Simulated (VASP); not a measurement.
# Sn (Fd-3m) in VASP: notebook

The runs below take Sn through band structure, with TB-mBJ, LDA, PBEsol.

Everything below comes from runs of VASP 6.6.1. Logs are shortened: lines on timing, memory, paths and dates and some standing lists are left out, and cuts for length are marked.

### Step 1. Starting point

Symmetry: Fd-3m, No. 227, cubic system. The conventional cell has a = 6.537 Å, b = 6.537 Å, c = 6.537 Å, α = 90.00°, β = 90.00°, γ = 90.00°. Around Sn (site symmetry -43m) lie 4 Sn at 2.83 Å.

The cell was built by a generator and needn't be a form met in nature.

### Step 2. Band structure, TB-mBJ, spin-orbit coupling, no magnetisation

POSCAR reads:

```
Sn                                      
1.0
    0.0000000000      3.2685833775      3.2685833775
    3.2685833775      0.0000000000      3.2685833775
    3.2685833775      3.2685833775      0.0000000000
  Sn            
     2
Direct
     0.0000000000000000    0.0000000000000000    0.0000000000000000
     0.2500000000000000    0.2500000000000000    0.2500000000000000
```

INCAR.step1 reads:

```
SYSTEM = Sn
PREC = Accurate
ENCUT = 520
EDIFF = 1E-5
ISMEAR = 0
SIGMA = 0.03
LREAL = .False.
LASPH = .True.
NELM = 80
ALGO = Normal
ISIF = 2
LWAVE = .True.
LCHARG = .False.
MAGMOM = 0 0 0 0 0 0
LORBIT = 11
LSORBIT = .True.
GGA_COMPAT = .False.
NBANDS = 42
GGA = PE
```

INCAR.step2 reads:

```
SYSTEM = Sn
PREC = Accurate
ENCUT = 520
EDIFF = 1E-6
ISMEAR = 0
SIGMA = 0.03
LREAL = .False.
LASPH = .True.
NELM = 80
ALGO = Normal
ISIF = 2
LWAVE = .False.
LCHARG = .False.
MAGMOM = 0 0 0 0 0 0
LORBIT = 11
LSORBIT = .True.
GGA_COMPAT = .False.
METAGGA = MBJ
NBANDS = 42
ISTART = 1
```

KPOINTS reads:

```
Automatic mesh
0
Gamma
  6 6 6
  0 0 0
```

KPOINTS_OPT reads:

```
explicit points
109
Reciprocal
 0.0000000000  0.0000000000  0.0000000000 1
 0.0555555556  0.0000000000  0.0555555556 1
 0.1111111111  0.0000000000  0.1111111111 1
 0.1666666667  0.0000000000  0.1666666667 1
 0.2222222222  0.0000000000  0.2222222222 1
 0.2777777778  0.0000000000  0.2777777778 1
 0.3333333333  0.0000000000  0.3333333333 1
 0.3888888889  0.0000000000  0.3888888889 1
 0.4444444444  0.0000000000  0.4444444444 1
 0.5000000000  0.0000000000  0.5000000000 1
 0.5000000000  0.0000000000  0.5000000000 1
 0.5000000000  0.0277777778  0.5277777778 1
 0.5000000000  0.0555555556  0.5555555556 1
 0.5000000000  0.0833333333  0.5833333333 1
 0.5000000000  0.1111111111  0.6111111111 1
 0.5000000000  0.1388888889  0.6388888889 1
 0.5000000000  0.1666666667  0.6666666667 1
 0.5000000000  0.1944444444  0.6944444444 1
 0.5000000000  0.2222222222  0.7222222222 1
 0.5000000000  0.2500000000  0.7500000000 1
 0.5000000000  0.2500000000  0.7500000000 1
 0.4861111111  0.2638888889  0.7500000000 1
 0.4722222222  0.2777777778  0.7500000000 1
 0.4583333333  0.2916666667  0.7500000000 1
 0.4444444444  0.3055555556  0.7500000000 1
 0.4305555556  0.3194444444  0.7500000000 1
 0.4166666667  0.3333333333  0.7500000000 1
 0.4027777778  0.3472222222  0.7500000000 1
 0.3888888889  0.3611111111  0.7500000000 1
 0.3750000000  0.3750000000  0.7500000000 1
 0.3750000000  0.3750000000  0.7500000000 1
 0.3333333333  0.3333333333  0.6666666667 1
 0.2916666667  0.2916666667  0.5833333333 1
 0.2500000000  0.2500000000  0.5000000000 1
 0.2083333333  0.2083333333  0.4166666667 1
 0.1666666667  0.1666666667  0.3333333333 1
 0.1250000000  0.1250000000  0.2500000000 1
 0.0833333333  0.0833333333  0.1666666667 1
 0.0416666667  0.0416666667  0.0833333333 1
 0.0000000000  0.0000000000  0.0000000000 1
 0.0000000000  0.0000000000  0.0000000000 1
 0.0555555556  0.0555555556  0.0555555556 1
 0.1111111111  0.1111111111  0.1111111111 1
 0.1666666667  0.1666666667  0.1666666667 1
 0.2222222222  0.2222222222  0.2222222222 1
 0.2777777778  0.2777777778  0.2777777778 1
 0.3333333333  0.3333333333  0.3333333333 1
 0.3888888889  0.3888888889  0.3888888889 1
 0.4444444444  0.4444444444  0.4444444444 1
 0.5000000000  0.5000000000  0.5000000000 1
 0.5000000000  0.5000000000  0.5000000000 1
 0.5138888889  0.4722222222  0.5138888889 1
 0.5277777778  0.4444444444  0.5277777778 1
 0.5416666667  0.4166666667  0.5416666667 1
 0.5555555556  0.3888888889  0.5555555556 1
 0.5694444444  0.3611111111  0.5694444444 1
 0.5833333333  0.3333333333  0.5833333333 1
 0.5972222222  0.3055555556  0.5972222222 1
 0.6111111111  0.2777777778  0.6111111111 1
 0.6250000000  0.2500000000  0.6250000000 1
 0.6250000000  0.2500000000  0.6250000000 1
 0.6111111111  0.2500000000  0.6388888889 1
 0.5972222222  0.2500000000  0.6527777778 1
 0.5833333333  0.2500000000  0.6666666667 1
 0.5694444444  0.2500000000  0.6805555556 1
 0.5555555556  0.2500000000  0.6944444444 1
 0.5416666667  0.2500000000  0.7083333333 1
 0.5277777778  0.2500000000  0.7222222222 1
 0.5138888889  0.2500000000  0.7361111111 1
 0.5000000000  0.2500000000  0.7500000000 1
 0.5000000000  0.2500000000  0.7500000000 1
 0.5000000000  0.2777777778  0.7222222222 1
 0.5000000000  0.3055555556  0.6944444444 1
 0.5000000000  0.3333333333  0.6666666667 1
 0.5000000000  0.3611111111  0.6388888889 1
 0.5000000000  0.3888888889  0.6111111111 1
 0.5000000000  0.4166666667  0.5833333333 1
 0.5000000000  0.4444444444  0.5555555556 1
 0.5000000000  0.4722222222  0.5277777778 1
 0.5000000000  0.5000000000  0.5000000000 1
 0.5000000000  0.5000000000  0.5000000000 1
 0.4861111111  0.4861111111  0.5277777778 1
 0.4722222222  0.4722222222  0.5555555556 1
 0.4583333333  0.4583333333  0.5833333333 1
 0.4444444444  0.4444444444  0.6111111111 1
 0.4305555556  0.4305555556  0.6388888889 1
 0.4166666667  0.4166666667  0.6666666667 1
 0.4027777778  0.4027777778  0.6944444444 1
 0.3888888889  0.3888888889  0.7222222222 1
 0.3750000000  0.3750000000  0.7500000000 1
 0.6250000000  0.2500000000  0.6250000000 1
 0.6111111111  0.2222222222  0.6111111111 1
 0.5972222222  0.1944444444  0.5972222222 1
 0.5833333333  0.1666666667  0.5833333333 1
 0.5694444444  0.1388888889  0.5694444444 1
 0.5555555556  0.1111111111  0.5555555556 1
 0.5416666667  0.0833333333  0.5416666667 1
 0.5277777778  0.0555555556  0.5277777778 1
 0.5138888889  0.0277777778  0.5138888889 1
 0.5000000000  0.0000000000  0.5000000000 1
 0.0000000000  0.0000000000  0.0000000000 1
 0.3750000000  0.3750000000  0.7500000000 1
 0.5000000000  0.5000000000  0.5000000000 1
 0.6250000000  0.2500000000  0.6250000000 1
 0.5000000000  0.2500000000  0.7500000000 1
 0.5000000000  0.0000000000  0.5000000000 1
 0.4000000000  0.0000000000  0.4000000000 1
 0.4250000000  0.0000000000  0.4250000000 1
 0.4500000000  0.0000000000  0.4500000000 1
```

Potentials or basis: VASP PAW PBE potentials, release 64 (Sn_d).

The run is started by

```console
$ cat potpaw_PBE.64/Sn_d/POTCAR > POTCAR
$ cp INCAR.step1 INCAR
$ mpirun -np 1 vasp_ncl > vasp.out
$ cp INCAR.step2 INCAR
$ mpirun -np 1 vasp_ncl > vasp.out
```

OUTCAR:

```text
SYSTEM = Sn
   PREC = Accurate
   ENCUT = 520
   EDIFF = 1E-6
   ISMEAR = 0
   LREAL = .False.
   LASPH = .True.
   NELM = 80
   ISIF = 2
   LORBIT = 11
   LSORBIT = .True.
   METAGGA = MBJ
   ISTART = 1

 ion  position               nearest neighbor table
   1  0.000  0.000  0.000-   2 2.83   2 2.83   2 2.83   2 2.83
   2  0.250  0.250  0.250-   1 2.83   1 2.83   1 2.83   1 2.83

  LATTYP: Found a face centered cubic cell.
 ALAT       =     6.5371667550

  Lattice vectors:

 A1 = (   0.0000000000,   3.2685833775,   3.2685833775)
 A2 = (   3.2685833775,   0.0000000000,   3.2685833775)
 A3 = (   3.2685833775,   3.2685833775,   0.0000000000)

Analysis of symmetry for initial positions (statically):
=====================================================================
 Subroutine PRICEL returns:
 Original cell was already a primitive cell.

 Routine SETGRP: Setting up the symmetry group for a
 face centered cubic supercell.

 Subroutine GETGRP returns: Found 48 space group operations
 (whereof 24 operations were pure point group operations)
 out of a pool of 48 trial point group operations.

The static configuration has the point symmetry T_d .
 The point group associated with its full space group is O_h .

Analysis of symmetry for dynamics (positions and initial velocities):
=====================================================================
 Subroutine PRICEL returns:
 Original cell was already a primitive cell.

 Routine SETGRP: Setting up the symmetry group for a
 face centered cubic supercell.

 Subroutine GETGRP returns: Found 48 space group operations
 (whereof 24 operations were pure point group operations)
 out of a pool of 48 trial point group operations.

The dynamic configuration has the point symmetry T_d .
 The point group associated with its full space group is O_h .

Analysis of structural, dynamic, and magnetic symmetry:
=====================================================================
 Subroutine PRICEL returns:
 Original cell was already a primitive cell.

 Routine SETGRP: Setting up the symmetry group for a
 face centered cubic supercell.

 Subroutine GETGRP returns: Found 48 space group operations
 (whereof 24 operations were pure point group operations)
 out of a pool of 48 trial point group operations.

The overall configuration has the point symmetry T_d .
 The point group associated with its full space group is O_h .

 Subroutine INISYM returns: Found 48 space group operations
 (whereof 24 operations are pure point group operations),
 and found     1 'primitive' translations

----------------------------------------------------------------------------------------

                                     Primitive cell

  volume of cell :      69.8407

  direct lattice vectors                    reciprocal lattice vectors
[... 135 lines left out ...]
 val. band max:        5.2203112231   @ k =   0.1667   0.0000   0.0000
 cond. band min:       5.6376584016   @ k =   0.0000   0.0000   0.0000
 fundamental gap:      0.4173471785
 Fermi energy:         5.6328353201

 k-point     1 :       0.0000    0.0000    0.0000
  band No.  band energies     occupation
      1     -17.2167      1.00000
      2     -17.2167      1.00000
      3     -17.2167      1.00000
      4     -17.2167      1.00000
      5     -17.1161      1.00000
      6     -17.1161      1.00000
[... 677 lines left out ...]
     39      14.6015      0.00000
     40      14.6015      0.00000
 [bands above 40 left out]

------------------------ aborting loop because EDIFF is reached ----------------------------------------

  FORCE on cell =-STRESS in cart. coord.  units (eV):
  Direction    XX          YY          ZZ          XY          YZ          ZX
  --------------------------------------------------------------------------------------
  -------------------------------------------------------------------------------------
  Total     -170.2228973   -170.2228973   -170.2228973     -0.0000000      0.0000000     -0.0000000
  in kB    -3904.9894208  -3904.9894208  -3904.9894208     -0.0000000      0.0000000     -0.0000000
  external PRESSURE =   -3904.9894208 kB  Pullay stress =       0.0000000 kB

 VOLUME and BASIS-vectors are now :
 -----------------------------------------------------------------------------
  energy-cutoff  :      520.00
  volume of cell :       69.84
      direct lattice vectors                 reciprocal lattice vectors
     0.000000000  3.268583378  3.268583378    -0.152971469  0.152971469  0.152971469
     3.268583378  0.000000000  3.268583378     0.152971469 -0.152971469  0.152971469
     3.268583378  3.268583378  0.000000000     0.152971469  0.152971469 -0.152971469

 POSITION                                       TOTAL-FORCE (eV/Angst)
 -----------------------------------------------------------------------------------
      0.00000      0.00000      0.00000         0.000000     -0.000000     -0.000000
      1.63429      1.63429      1.63429        -0.000000      0.000000      0.000000
 -----------------------------------------------------------------------------------
    total drift:                                0.000000      0.000000      0.000000

  FREE ENERGIE OF THE ION-ELECTRON SYSTEM (eV)
  ---------------------------------------------------
  free  energy   TOTEN  =       588.1521176203 eV

  energy  without entropy=      588.1523450205  energy(sigma->0) =      588.15223132

 Spin-Orbit-Coupling matrix elements

 Ion:    1  E_soc:     -0.1079957
 l=   1
     0.0000000    -0.0118914    -0.0118914
    -0.0118914     0.0000000    -0.0118914
    -0.0118914    -0.0118914     0.0000000
 l=   2
     0.0000000    -0.0012256     0.0000000    -0.0012256    -0.0048822
    -0.0012256     0.0000000    -0.0036616    -0.0012256    -0.0012205
     0.0000000    -0.0036616     0.0000000    -0.0036616     0.0000000
    -0.0012256    -0.0012256    -0.0036616     0.0000000    -0.0012205
    -0.0048822    -0.0012205     0.0000000    -0.0012205     0.0000000
 l=   3
     0.0000000     0.0000000     0.0000000     0.0000000     0.0000000     0.0000000     0.0000000
     0.0000000     0.0000000     0.0000000     0.0000000     0.0000000     0.0000000     0.0000000
     0.0000000     0.0000000     0.0000000     0.0000000     0.0000000     0.0000000     0.0000000
     0.0000000     0.0000000     0.0000000     0.0000000     0.0000000     0.0000000     0.0000000
     0.0000000     0.0000000     0.0000000     0.0000000     0.0000000     0.0000000     0.0000000
     0.0000000     0.0000000     0.0000000     0.0000000     0.0000000     0.0000000     0.0000000
     0.0000000     0.0000000     0.0000000     0.0000000     0.0000000     0.0000000     0.0000000

 Ion:    2  E_soc:     -0.1079957
 l=   1
     0.0000000    -0.0118914    -0.0118914
    -0.0118914     0.0000000    -0.0118914
    -0.0118914    -0.0118914     0.0000000
 l=   2
     0.0000000    -0.0012256     0.0000000    -0.0012256    -0.0048822
    -0.0012256     0.0000000    -0.0036616    -0.0012256    -0.0012205
     0.0000000    -0.0036616     0.0000000    -0.0036616     0.0000000
    -0.0012256    -0.0012256    -0.0036616     0.0000000    -0.0012205
    -0.0048822    -0.0012205     0.0000000    -0.0012205     0.0000000
 l=   3
     0.0000000     0.0000000     0.0000000     0.0000000     0.0000000     0.0000000     0.0000000
     0.0000000     0.0000000     0.0000000     0.0000000     0.0000000     0.0000000     0.0000000
     0.0000000     0.0000000     0.0000000     0.0000000     0.0000000     0.0000000     0.0000000
     0.0000000     0.0000000     0.0000000     0.0000000     0.0000000     0.0000000     0.0000000
     0.0000000     0.0000000     0.0000000     0.0000000     0.0000000     0.0000000     0.0000000
     0.0000000     0.0000000     0.0000000     0.0000000     0.0000000     0.0000000     0.0000000
     0.0000000     0.0000000     0.0000000     0.0000000     0.0000000     0.0000000     0.0000000

 total charge

# of ion       s       p       d       tot
------------------------------------------
    1        1.030   1.234   9.966  12.230
    2        1.030   1.234   9.966  12.230
--------------------------------------------------
tot          2.060   2.468  19.933  24.460

 magnetization (x)

# of ion       s       p       d       tot
------------------------------------------
    1       -0.000  -0.000  -0.000  -0.000
    2       -0.000   0.000  -0.000  -0.000
--------------------------------------------------
tot         -0.000   0.000  -0.000  -0.000

 magnetization (y)

# of ion       s       p       d       tot
------------------------------------------
    1        0.000  -0.000   0.000  -0.000
    2        0.000  -0.000   0.000  -0.000
--------------------------------------------------
tot          0.000  -0.000   0.000  -0.000

 magnetization (z)

# of ion       s       p       d       tot
------------------------------------------
    1       -0.000   0.000   0.000  -0.000
    2       -0.000   0.000   0.000  -0.000
--------------------------------------------------
tot         -0.000   0.000   0.000  -0.000
```

Wall time 8.4 min (1 thread of Intel Xeon 6975P-C (Granite Rapids), shared host); peak memory 0.46 GiB.

What came out:

| Item | Value |
| --- | --- |
| Valence electrons inside the program's atomic spheres | Sn 12.23 |

Caveat: the PAW data sets were made with another functional, which shifts forces and pressure a little.

[end of part 1 of 3]
